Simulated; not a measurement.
Input for the program (plane-wave DFT, PAW):

```yaml
crystal:
  lattice:
    - [3.5756341789, 0.0, 0.0]
    - [-1.7878170895, 3.1597857485, 0.0]
    - [0.0, 0.0, 32.0]
  atoms:
    - { symbol: Zr, position: [0.0, 0.0, 0.5] }
    - { symbol: S, position: [0.3333333333, 0.6666666667, 0.545590472] }
    - { symbol: S, position: [0.6666666667, 0.3333333333, 0.454409528] }
  periodic: [true, true, false]
basis:
  ecutwfc: 420
kpoints:
  mp_grid: { grid: [12, 12, 1] }
  band_path:
    path:
      - [0, 0, 0]
      - [0.5, 0, 0]
      - [0.3333333333333, 0.3333333333333, 0]
      - [0, 0, 0]
    npoints: 8
hamiltonian:
  xc: pbe
  dispersion: d3bj
scf:
  occupations: { method: gaussian, width: 0.02 }
output:
  forces: true
  stress: true
  eigenvalues: true
  write_density: true
  write_potential: true
  elf: true
  volumetric_format: npy
relax:
  adjacent_minimum: "off"
  f_tol: 0.01
  max_steps: 40
```

Command:
```bash
dft run input.yaml --threads 1 --pin off --max-ram 2560MiB --backend cpu --events-out ev --progress --plain --runs-dir out
```

Method: DFT PBE+D3(BJ), scalar-relativistic, plane waves, PAW.

Part of what the program printed, abridged (final results; tables in files aren't shown):

```
SCF converged after 5 iterations
Free energy (F): -5993.363394 eV
Harris-Foulkes:  -5993.363394 eV  (|F-HF|=5.52e-9)
Internal energy: -5993.363394 eV  (E = F + TS)
E sigma→0 (E₀):  -5993.363394 eV
Fermi energy:    -5.823495 eV
--- Per-component energies (eV) ---
  E_band       = -484.500965
  E_kinetic    = 547.455728
  E_local      = -31623.365306  (includes V_loc(G=0)·N_el)
  E_nonlocal   = 134.639913
  E_hartree    = 15456.613309
  E_xc         = -357.067180
  E_vxc        = -367.200536  (∫ρ·V_xc dr)
  E_paw        = -4153.877017  (= ΣΔE_a)
  E_vpaw       = -89.250471  (= ΣTr[D̂ρ^β])
  E_aug_tail   = 0.000027  (compensation charges beyond the density's cutoff)
  E_ewald      = 14002.987454
  E_disp       = -0.750321  (pairwise vdW)
  E_smearing   =  0.000000  (= −TS)
--- Forces (eV/Å), atoms counted from 1 ---
  atom   1  Zr     0.00000000     0.00000000     0.00000000
  atom   2  S      0.00000000     0.00052730     0.00015760
  atom   3  S      0.00000000    -0.00052730    -0.00015760
--- 2D stress c σ (N/m, compression-positive) ---
        1.638166       0.000000       0.000000
        0.000000       0.294094       0.000000
        0.000000       0.000000       0.000000
  P = ½ c Tr σ = 0.9661 N/m
--- Band table (eV; the first three rows and the last of 43) ---
  k-point 0: bands = ["-55.1717", "-33.2499", "-33.0850", "-33.0768", "-18.8742", "-17.7226", "-10.2349", "-9.0038", "-8.8719", "-7.3288", "-6.3854", "-6.2724", "-4.7439", "-4.5824", "-3.8625", "-1.1726"]
  k-point 1: bands = ["-55.1703", "-33.2455", "-33.1053", "-33.0809", "-18.8012", "-17.7318", "-10.1421", "-9.1696", "-8.8294", "-7.1544", "-6.8770", "-6.4736", "-4.6671", "-4.3352", "-3.7473", "-1.5242"]
  k-point 2: bands = ["-55.1663", "-33.2335", "-33.1603", "-33.0920", "-18.5984", "-17.7554", "-9.8911", "-9.4497", "-8.7269", "-7.8344", "-6.9041", "-6.8338", "-4.7520", "-3.8534", "-3.4452", "-1.8947"]
  k-point 42: bands = ["-55.1475", "-33.3367", "-33.2073", "-33.1761", "-17.7755", "-17.6734", "-10.0155", "-9.6429", "-8.7971", "-8.5490", "-8.3824", "-7.5443", "-4.0933", "-3.6798", "-2.5248", "-1.6159"]
--- Relaxed structure (4 steps of the walk, 4 accepted, 0 SCFs on fresh bases) ---
  F+E_penalty+E_count = -5993.36339444 eV   max|allowed force component| = 5.273e-4 eV/Å
  cell:  # Å, volume = 361.5436 Å³
    - [3.5756341789, 0.0, 0.0]
    - [-1.78781708, 3.15978574, 0.0]
    - [0.0, 0.0, 32.0]
  atoms:
    - { symbol: Zr, position: [0.0, 0.0, 0.5] }
    - { symbol: S, position: [0.33171325, 0.66342651, 0.54610970] }
    - { symbol: S, position: [0.66828674, 0.33657348, 0.45389029] }
```

The relaxation met its thresholds.

It took 83 s on 1 thread of Intel(R) Xeon(R) Processor @ 2.70GHz (shared host), peak memory 0.66 GiB.